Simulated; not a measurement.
Level of theory: DFT PBE, scalar-relativistic, plane waves, PAW. Settings: cutoff 420 eV, Γ-centred meshes spaced at most about 0.3 Å⁻¹ (2π included), Gaussian smearing. No spin polarisation.

These are static total energies at zero pressure.

Two relaxed structures of LaLu2N3:

A.

```yaml
crystal:
  lattice:
    - [3.05118, -5.26738, 0.00000]
    - [3.05118, 5.26738, 0.00000]
    - [-1.98117, 0.00000, 5.69811]
  atoms:
    - { symbol: La, position: [0.08186, 0.91814, 0.25000] }
    - { symbol: La, position: [0.91814, 0.08186, 0.75000] }
    - { symbol: Lu, position: [0.41483, 0.58517, 0.25000] }
    - { symbol: Lu, position: [0.74413, 0.25587, 0.25000] }
    - { symbol: Lu, position: [0.58517, 0.41483, 0.75000] }
    - { symbol: Lu, position: [0.25587, 0.74413, 0.75000] }
    - { symbol: N, position: [0.81732, 0.63677, 0.49844] }
    - { symbol: N, position: [0.36323, 0.18268, 0.00156] }
    - { symbol: N, position: [0.63677, 0.81732, 0.99844] }
    - { symbol: N, position: [0.18268, 0.36323, 0.50156] }
    - { symbol: N, position: [0.50000, 0.00000, 0.50000] }
    - { symbol: N, position: [0.00000, 0.50000, 0.00000] }
```

B.

```yaml
crystal:
  lattice:
    - [3.03154, -5.25798, 0.00000]
    - [3.03154, 5.25798, 0.00000]
    - [-2.01458, 0.00000, 5.72704]
  atoms:
    - { symbol: La, position: [0.16738, 0.83262, 0.00000] }
    - { symbol: La, position: [0.83262, 0.16738, 0.00000] }
    - { symbol: Lu, position: [0.00000, 0.00000, 0.50000] }
    - { symbol: Lu, position: [0.33786, 0.66214, 0.50000] }
    - { symbol: Lu, position: [0.66214, 0.33786, 0.50000] }
    - { symbol: Lu, position: [0.50000, 0.50000, 0.00000] }
    - { symbol: N, position: [0.58821, 0.90629, 0.26427] }
    - { symbol: N, position: [0.09371, 0.41179, 0.73573] }
    - { symbol: N, position: [0.41179, 0.09371, 0.73573] }
    - { symbol: N, position: [0.90629, 0.58821, 0.26427] }
    - { symbol: N, position: [0.73109, 0.73109, 0.73745] }
    - { symbol: N, position: [0.26891, 0.26891, 0.26255] }
```

Question: Which arrangement of the elements on these sites is preferred, and by what margin?

Answer: B is lower, by 11 meV/atom. The two share one framework of sites and differ in which element sits where. A has La and Lu ordered on rock salt sites, space group C2/c (No. 15), 15.3 Å³/atom and a gap of 0.13 eV on its mesh; B has La and Lu ordered on rock salt sites, space group C2/m (No. 12), 15.2 Å³/atom and a gap of 0.11 eV. Counting N atoms around La and Lu (those within 1.25 times the shortest such distance or 1.15 times the sum of covalent radii), A and B both have La 6, Lu 6. In A, La has 6 N at 2.50–2.59 Å, 2 La at 3.47 Å and 10 Lu at 3.50–3.56 Å; around Lu on its first site lie 6 N at 2.37–2.49 Å, 7 Lu at 3.45–3.54 Å and 5 La at 3.51–3.52 Å; N on a site of symmetry 1 is surrounded by 4 Lu at 2.33–2.54 Å and 2 La at 2.58–2.59 Å; 2 more sites not described. In B, La is surrounded by 6 N at 2.56 Å, 3 La at 3.49–3.52 Å and 9 Lu at 3.50–3.53 Å; around Lu on a site of symmetry 2/m lie 6 N at 2.40–2.51 Å, 8 Lu at 3.48–3.55 Å and 4 La at 3.51 Å; N on a site of symmetry 1 has 4 Lu at 2.39–2.54 Å and 2 La at 2.56 Å; 3 more sites not described. Both come from invented guesses. The lowest form computed isn't among them: it has La and Lu ordered on rock salt sites, space group P-3m1 (No. 164), 15.1 Å³/atom and lies 13 meV/atom below the best shown.

Kohn–Sham gaps at this level usually fall short of measured ones. Cells relaxed within their symmetry can be saddle points.
